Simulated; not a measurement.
Level of theory: DFT PBE, scalar-relativistic, plane waves, PAW. Settings: cutoff 420 eV, Γ-centred meshes spaced at most about 0.3 Å⁻¹, and about 0.25 Å⁻¹ or finer for metals (2π included), Gaussian smearing. No spin polarisation.

Formation energies are uncorrected and refer to the elements' standard structures at the same level (H₂ as a molecule).

These are static total energies at zero pressure. Only the structures computed here compete, so a lower one can exist. These runs have no spin–orbit coupling, which can matter for Sb. With hydrogen, zero-point motion can shift formation energies by some tens of meV/atom.

A search for Ba₂In₂SbH₃ gave 6 distinct relaxed structures. Coordination counts H or Sb atoms around Ba and In (for each partner element, those within 1.25 times its shortest distance or 1.15 times the sum of covalent radii, where it is the nearest in units of that sum or under 1.3; a plus sign parts groups by distance over the sum of covalent radii; a slash parts the counts of unlike sites). Cells relaxed within their symmetry can be saddle points.

Question: What is the best candidate for Ba₂In₂SbH₃?

Answer: The one with space group R-3m (No. 166), reached from: random cell. It has a = 4.549 Å, c = 34.348 Å, 25.6 Å³/atom, no gap on the mesh. Ba is surrounded by 4 H at 2.64–2.68 Å, 3 H at 3.01 Å, 3 In at 3.78 Å, 3 Ba at 3.94 Å and 1 Sb at 4.26 Å; In is surrounded by 3 Sb at 3.04 Å and 3 Ba at 3.78 Å; Sb has 6 In at 3.04 Å; around H on a site of symmetry 3m lie 4 Ba at 2.64–2.68 Å and 3 H at 2.89 Å; 1 more site not described. Its energy over the elements is −0.38 eV/atom. A negative formation energy is needed for stability but isn't enough: competing phases decide. An observed structure of this formula, if there is one, may be missing.

```yaml
crystal:
  lattice:
    - [2.27453, 1.31320, 11.44938]
    - [-2.27453, 1.31320, 11.44938]
    - [0.00000, -2.62640, 11.44938]
  atoms:
    - { symbol: Ba, position: [0.87607, 0.87607, 0.87607] }
    - { symbol: Ba, position: [0.12393, 0.12393, 0.12393] }
    - { symbol: In, position: [0.62205, 0.62205, 0.62205] }
    - { symbol: In, position: [0.37795, 0.37795, 0.37795] }
    - { symbol: Sb, position: [0.00000, 0.00000, 0.00000] }
    - { symbol: H, position: [0.79809, 0.79809, 0.79809] }
    - { symbol: H, position: [0.20191, 0.20191, 0.20191] }
    - { symbol: H, position: [0.50000, 0.50000, 0.50000] }
```

Question: How much higher is the P3m1 structure with 29.8 Å³/atom and coordination Ba 5/6, In 3 (reached from: random cell)?

Answer: 126 meV/atom. Its gap on the mesh is 0.23 eV.

Question: How much higher is the P3m1 structure with 26.3 Å³/atom and coordination Ba 4/3+4, In 3 (reached from: random cell)?

Answer: 121 meV/atom. It has no gap on its mesh.
